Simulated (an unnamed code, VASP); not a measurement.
One calculation of GaN, two programs

INCAR

```
SYSTEM = GaN
ALGO = Normal
DIPOL = 0.5 0.5 0.640
EDIFF = 1E-6
ENCUT = 520
GGA = PS
IDIPOL = 3
ISIF = 2
ISMEAR = 0
IVDW = 12
LASPH = .True.
LCHARG = .False.
LDIPOL = .True.
LREAL = .False.
LWAVE = .False.
NBANDS = 16
NELM = 100
PREC = Accurate
SIGMA = 0.04
```

Contents of KPOINTS:

```
k-points
0
Gamma
  12 12 1
  0 0 0
```

File POSCAR:

```
GaN
1.0
    3.1788996556      0.0000000000      0.0000000000
   -1.5894498278      2.7530078579      0.0000000000
    0.0000000000      0.0000000000     21.3400000000
Ga N
1 1
Direct
    0.3333333333      0.6666666667      0.6398083469
    0.0000000000      0.0000000000      0.6410682420
```

Input for the unnamed code:

```yaml
crystal:
  lattice:
    - [3.1788996556, 0.0, 0.0]
    - [-1.5894498278, 2.7530078579, 0.0]
    - [0.0, 0.0, 21.34]
  atoms:
    - { symbol: Ga, position: [0.3333333333, 0.6666666667, 0.6398083469] }
    - { symbol: "N", position: [0.0, 0.0, 0.641068242] }
basis:
  ecutwfc: 420
kpoints:
  mp_grid: { grid: [12, 12, 1] }
hamiltonian:
  xc: pbesol
  dispersion: d3bj
scf:
  occupations: { method: gaussian, width: 0.04 }
  n_extra_bands: 6
  max_iter: 160
output:
  forces: true
  eigenvalues: true
  write_density: true
  write_potential: true
  elf: true
  volumetric_format: npy
efield:
  axis: 3
  dipole_correction: true
```

Alike in both runs: task single point; functional PBEsol; dispersion D3(BJ); k mesh 12 × 12 × 1; occupations gaussian, width 0.04 eV; no spin polarisation.

|  | VASP | unnamed code |
| --- | --- | --- |
| version | VASP 6.6.1 | unnamed code |
| potentials or method | VASP PAW PBE potentials, release 64 (Ga_d, N) | scalar-relativistic, plane waves, PAW |
| plane-wave cutoff (eV) | 520 | 420 |
| valence electrons in the cell | 18 | 18 |

```tsv
	VASP	unnamed code	unnamed code less VASP
gap on the k mesh at the Fermi level (eV)	2.36	2.35	-0.008
least direct gap on the mesh (eV)	2.60	2.58	-0.014
rms of the force components (eV/Å)	0.058	0.057	-0.0015
```

Atom by atom the forces differ by 0.002 eV/Å (rms over components). With one functional, cell and mesh, what is left measures potentials, basis and numerics. The unnamed code warned: «xc_potential_rough_in_thin_density».

Caveats: the PAW data sets were made with another functional, which shifts forces and pressure a little (VASP). A hybrid or GW would open this gap; PBEsol tends to underestimate it.

Time and hardware:

|  | unnamed code | VASP |
| --- | --- | --- |
| wall time | 1.3 s | not given |
| run on | 2 threads | 1 core |
| processor | AMD EPYC 9R45 (Zen 5) | Intel Xeon Platinum 8488C (Sapphire Rapids) |
| launch command | `dft run input.yaml --threads 2 --pin off --max-ram 5120MiB --backend cpu --events-out ev --progress --plain --runs-dir out` | `mpirun -np 1 vasp_std > vasp.out` |

Each time is that of a single run on a shared host, so it is rough. A time includes anything else that the run computed. The unnamed code was a development build.
